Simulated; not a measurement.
WS2:

```
CELL_PARAMETERS angstrom
3.40622 0.00000 0.00000
0.00000 3.40622 0.00000
0.00000 0.00000 10.75728
ATOMIC_POSITIONS crystal
W 0.50000 0.50000 0.50000
S 0.50000 0.50000 0.91552
S 0.50000 0.50000 0.08448
```

The cell was built by a generator and needn't be a form met in nature.

| Quantity | Value |
| --- | --- |
| Program | unnamed code |
| Task | relaxation of cell and atoms |
| Functional | LDA |
| Potentials or basis | all-electron LAPW, scalar-relativistic |
| Basis error allowed | 0.002 eV/atom |
| k mesh | 6 × 6 × 2 |
| Occupations | fermi-dirac, width 0.05 eV |
| Spin | no spin polarisation |

At the start: volume 41.60 Å³/atom.

How do energy, volume and symmetry change on relaxing?

Over 24 steps the energy falls by 2544.7 meV/atom and the volume is 17.25 Å³/atom (-58.5 %); space group P4/mmm (No. 123, to 0.05 Å).

Step by step:
```
step  energy change (eV)  largest force (eV/Å)  volume (Å³)
   1              0.0000                2.6569       124.81
   2             -1.2427                0.3340       112.75
   3             -2.3899                0.7421       101.58
   4             -3.4679                0.8810        90.69
   5             -4.3401                0.5482        80.12
   6             -4.7090                2.2901        69.99
   7             -4.8479                1.8310        65.32
   8             -5.0973                1.4090        61.85
   9             -5.3121                0.2280        55.99
  10             -5.6121                0.5501        53.94
  11             -6.0617                1.5145        51.06
  12             -6.6359                2.1115        48.10
  13             -6.9497                0.9918        45.55
  14             -7.1865                0.4755        47.39
  15             -7.3528                0.7182        48.87
  16             -7.4888                0.1214        49.64
  17             -7.6191                0.1167        51.59
  18             -7.6248                0.0392        52.63
  19             -7.6256                0.0408        52.32
  20             -7.6264                0.0075        51.58
  21             -7.6266                0.0032        51.52
  22             -7.6270                0.0034        51.76
  23             -7.6270                0.0021        51.76
  24             -7.6340                0.0022        51.76
```

Final structure:
```xyz
3
Lattice="2.5188 0.0000 0.0000 0.0000 2.5188 0.0000 0.0000 0.0000 8.1588" Properties=species:S:1:pos:R:3 pbc="T T T"
W     1.2594    1.2594    4.0794
S     1.2594    1.2594    6.5163
S     1.2594    1.2594    1.6425
```

Caveat: the k mesh is thin for a metal, which can move the energy by tens of meV per atom; the volume moved by over 15 %.

Run time: the LDA cell relaxation behind this (3 atoms in its input) took 8 min on 2 threads of Intel Xeon at 2.7 GHz, with a peak memory of 0.68 GiB. Command: `dft run input.yaml --threads 2 --pin off --max-ram 6144MiB --backend cpu --events-out ev --progress --plain --runs-dir out`. The host was shared, and the program was a development build.
